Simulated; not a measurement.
**Sb₃O: from a trial structure to a relaxed crystal**

Theory: DFT PBE, scalar-relativistic, plane waves, PAW.

Sb₃O was placed on the Li3N structure type (P6/mmm, No. 191), with O in place of N, Sb in place of Li, at a guessed volume.

The final relaxation ran on this input, with the default PAW datasets:

```yaml
crystal:
  lattice:
    - [4.7082919471, 0.0, 0.0]
    - [-2.3541459736, 4.0775004347, 0.0]
    - [0.0, 0.0, 4.9691135657]
  atoms:
    - { symbol: Sb, position: [0.0, 0.0, 0.5] }
    - { symbol: Sb, position: [0.3333333333, 0.6666666667, 0.0] }
    - { symbol: Sb, position: [0.6666666667, 0.3333333333, 0.0] }
    - { symbol: O, position: [0.0, 0.0, 0.0] }
basis:
  ecutwfc: 420
kpoints:
  mp_grid: { grid: [12, 12, 10] }
hamiltonian:
  xc: pbe
scf:
  occupations: { method: gaussian, width: 0.1 }
output:
  forces: true
  stress: true
  eigenvalues: true
relax:
  adjacent_minimum: "off"
  f_tol: 0.01
  max_steps: 80
  cell: { stress_tol: 0.05 }
```

Launched as:

```bash
dft run input.yaml --threads 1 --pin off --max-ram 2560MiB --backend cpu --events-out ev --progress --plain --runs-dir out
```

Time: 96 s on 1 thread of Intel(R) Xeon(R) 6975P-C (Granite Rapids) (shared host), peak memory 0.58 GiB.

End of the output:

```
SCF converged after 9 iterations
Free energy (F): -20017.934194 eV
Harris-Foulkes:  -20017.934194 eV  (|F-HF|=3.64e-12)
Internal energy: -20017.927271 eV  (E = F + TS)
E sigma→0 (E₀):  -20017.930733 eV
Entropy (-TS):   -0.006923 eV (-1.731 meV/atom)
Fermi energy:    9.322817 eV
--- Per-component energies (eV) ---
  E_band       = -527.547355
  E_kinetic    = 791.309464
  E_local      = -5195.440032  (includes V_loc(G=0)·N_el)
  E_nonlocal   = 1132.967349
  E_hartree    = 2318.586413
  E_xc         = -487.244138
  E_vxc        = -380.250946  (∫ρ·V_xc dr)
  E_paw        = -13880.854599  (= ΣΔE_a)
  E_vpaw       = -1513.308365  (= ΣTr[D̂ρ^β])
  E_aug_tail   = 0.002349  (compensation charges beyond the density's cutoff)
  E_ewald      = -4697.254077
  E_smearing   = -0.006923  (= −TS)
  E_closure    = 0.000000  (closes the sum)
  Σ components = -20017.934194   (vs F -20017.934194, Δ=0.00e0)
--- Forces (eV/Å), atoms counted from 1 ---
  atom   1  Sb     0.00000000     0.00000000     0.00000000
  atom   2  Sb     0.00000000     0.00000000     0.00000000
  atom   3  Sb     0.00000000     0.00000000     0.00000000
  atom   4  O      0.00000000     0.00000000     0.00000000
  max |Σ_I F_I| component: 3.70e-17 eV/Å
--- Stress (GPa, compression-positive) ---
        0.004419       0.000000       0.000000
        0.000000       0.004419       0.000000
        0.000000       0.000000      -0.006961
  P = ⅓ Tr σ = 0.0006 GPa (0.006 kbar)
--- Relaxed structure (9 steps of the walk, 9 accepted, 2 SCFs on fresh bases) ---
  F+E_penalty+E_count = -20017.93419413 eV   max|allowed force component| = 1.850e-16 eV/Å   (the final SCF, on the basis selected at the relaxed cell)
  cell:  # Å, volume = 99.5127 Å³
    - [5.181078, 0.000000, 0.000000]
    - [-2.590539, 4.486945, 0.000000]
    - [0.000000, 0.000000, 4.280630]
  atoms:
    - { symbol: Sb, position: [0.000000, 0.000000, 0.500000] }
    - { symbol: Sb, position: [0.333333, 0.666667, 0.000000] }
    - { symbol: Sb, position: [0.666667, 0.333333, 0.000000] }
    - { symbol: O, position: [0.000000, 0.000000, 0.000000] }
```

Total energies depend on the potentials used, so only differences within one code and one set of settings carry meaning.

The result has space group P6/mmm (No. 191). Sb on Wyckoff site b (1 atom of the primitive cell) is coordinated by 2 O at 2.14 Å; Sb on Wyckoff site c (2 atoms of the primitive cell) is coordinated by 3 O at 2.99 Å and 3 Sb at 2.99 Å; O is coordinated by 2 Sb at 2.14 Å.

Against the elements it lies at 0.13 eV/atom. The zero of energy is the elements' standard structures at the same level (O₂ as a molecule); no fitted shifts are applied.

The k mesh leaves about 4 meV/atom of noise in metals. Spin–orbit coupling is left out.

A structure relaxed within its symmetry needn't be a true minimum.